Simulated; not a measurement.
Guessed and relaxed cells of BaTiO2

A trial structure of BaTiO2 was built thus: random cell by space group and Wyckoff sites (P6/mmm, No. 191). Its size is a rough estimate.

start.cif

```cif
data_structure
_symmetry_space_group_name_H-M 'P6/mmm'
_symmetry_Int_Tables_number 191
_cell_length_a 3.8646
_cell_length_b 3.8646
_cell_length_c 6.2107
_cell_angle_alpha 90.000
_cell_angle_beta 90.000
_cell_angle_gamma 120.000
_cell_volume 80.33
loop_
_atom_site_label
_atom_site_type_symbol
_atom_site_symmetry_multiplicity
_atom_site_Wyckoff_symbol
_atom_site_fract_x
_atom_site_fract_y
_atom_site_fract_z
_atom_site_occupancy
Ba1 Ba 1 b 0.00000 0.00000 0.50000 1
Ti1 Ti 1 a 0.00000 0.00000 0.00000 1
O1 O 2 d 0.33333 0.66667 0.50000 1
```

The calculation used DFT PBE, scalar-relativistic, plane waves, PAW. Cutoff 420 eV, Gaussian smearing, Γ-centred meshes. Cell and atoms relax first on a coarse mesh and then on a finer one. In between, the cell is made exact in the group found at 0.06 Å. In metals the finer mesh still leaves noise of several meV/atom or more. The steps can't lower the symmetry of their start. Collinear spin, starting moments Ti 1.0 μB.

end.cif

```cif
data_structure
_symmetry_space_group_name_H-M 'P6/mmm'
_symmetry_Int_Tables_number 191
_cell_length_a 4.3684
_cell_length_b 4.3684
_cell_length_c 8.5925
_cell_angle_alpha 90.000
_cell_angle_beta 90.000
_cell_angle_gamma 120.000
_cell_volume 142.00
loop_
_atom_site_label
_atom_site_type_symbol
_atom_site_symmetry_multiplicity
_atom_site_Wyckoff_symbol
_atom_site_fract_x
_atom_site_fract_y
_atom_site_fract_z
_atom_site_occupancy
Ba1 Ba 1 b 0.00000 0.00000 0.50000 1
Ti1 Ti 1 a 0.00000 0.00000 0.00000 1
O1 O 2 d 0.33333 0.66667 0.50000 1
```

The symmetry stays P6/mmm (No. 191). The volume per atom grows by 76.8 %, from 20.1 to 35.5 Å³. The shortest distance goes from 2.23 Å (Ba–O and O–O) to 2.52 Å (Ba–O and O–O). The ratio c/a of the conventional cell changes by a factor of 1.22. The energy falls by about 0.37 eV/atom (the start's value is from the coarse mesh).

| Property | Result |
| --- | --- |
| Volume per atom | 35.50 Å³ |
| Density | 2.54 g/cm³ |
| Energy over the elements | +0.33 eV/atom |
| Gap on the 12×12×6 mesh of the 4-atom cell | 0 eV (a metal) |
| Net moment per atom | 1.18 μB |
| Moment by site | Ti 2.5; O 0.9 (×2) μB |

Formation energies are uncorrected and refer to the elements' standard structures at the same level (O₂ as a molecule). It can't be a ground state, since the elements alone are lower.

The last run used collinear spin and Gaussian smearing of 0.10 eV. In such compounds of Ti a zero gap at this level may well be an artefact, since no Hubbard U is applied. Another magnetic order may lie lower. A structure relaxed within its symmetry needn't be a true minimum. In all, the 4 runs took 36 min on 1 thread of Intel(R) Xeon(R) Processor @ 2.50GHz (Skylake/Cascade Lake), on a shared host. Another cell of BaTiO2 relaxed alike, in P4/mmm, lies 2.04 eV/atom lower, so this cell isn't the stable form at this level. Site moments count only spheres around the atoms; the net moment includes the space between them.
